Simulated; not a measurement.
Level of theory: DFT PBE, scalar-relativistic, plane waves, PAW. All cells share a 420 eV cutoff and Γ-centred k meshes spaced at most about 0.3 Å⁻¹ (about 0.25 or finer for metals, 2π included). No spin polarisation.

Each guess is relaxed in cell and atoms at zero pressure, on a coarse mesh first where it starts far from rest and then on a converged one. The steps can't lower the symmetry of the start, but it can rise. Energies are static (0 K, no zero-point motion).

Two unrelaxed guesses for Sn5C:

Guess 1.

```
Sn C
1.0
     6.18167    0.00000    0.00000
    -3.09083    5.35348    0.00000
     0.00000    0.00000    5.59749
Sn C
5 1
Direct
  0.00000 0.65667 0.00000
  0.33333 0.66667 0.50000
  0.65667 0.00000 0.00000
  0.66667 0.33333 0.50000
  0.34333 0.34333 0.00000
  0.00000 0.00000 0.50000
```

Guess 2.

```
Sn C
1.0
     5.99480    0.00000    0.00000
    -2.99740    5.19165    0.00000
     0.00000    0.00000    4.83420
Sn C
5 1
Direct
  0.66667 0.33333 0.00000
  0.50000 0.00000 0.50000
  0.50000 0.50000 0.50000
  0.00000 0.50000 0.50000
  0.33333 0.66667 0.00000
  0.00000 0.00000 0.00000
```

**Question.** Where do they end, and which end is lower?

**Answer.** Guess 1 ends lower, by 0.69 eV/atom. Guess 1: P-62m at 30.9 Å³/atom → P-62m at 25.6 Å³/atom; Guess 2: P6/mmm at 25.1 Å³/atom → P6/mmm at 28.7 Å³/atom. Counting Sn atoms around C (those within 1.25 times the shortest such distance or 1.15 times the sum of covalent radii, 1.27 where that leaves under three; a plus sign parts nearer from farther groups; the shortest distance is added where it exceeds 1.18 times the sum of covalent radii), the end of guess 1 has C 6 and the end of guess 2 has C 6+12 from 3.4 Å. End of guess 1. Conventional cell: a = 7.308 Å, c = 3.321 Å. Sn on a site of symmetry m2m has 2 C at 2.48 Å and 8 Sn at 3.19–3.32 Å; around Sn on a site of symmetry -6 lie 8 Sn at 3.24–3.32 Å; C has 6 Sn at 2.48 Å. End of guess 2. Conventional cell: a = 5.888 Å, c = 5.731 Å. Around Sn on a site of symmetry -6m2 lie 9 Sn at 3.33–3.40 Å and 3 C at 3.40 Å; Sn on a site of symmetry mmm has 4 Sn at 2.94 Å and 4 Sn at 3.33 Å; C has 6 Sn at 3.40 Å (long against covalent radii, as for large ions).

Ends held by symmetry can be saddle points. Even the lowest of the cells shown lies +0.61 eV/atom against the elements. C stands nearly free of neighbours here, and without spin polarisation the energy of such atoms comes out too high. Some types were kept out of the candidates beforehand, so the set may lack a known form.
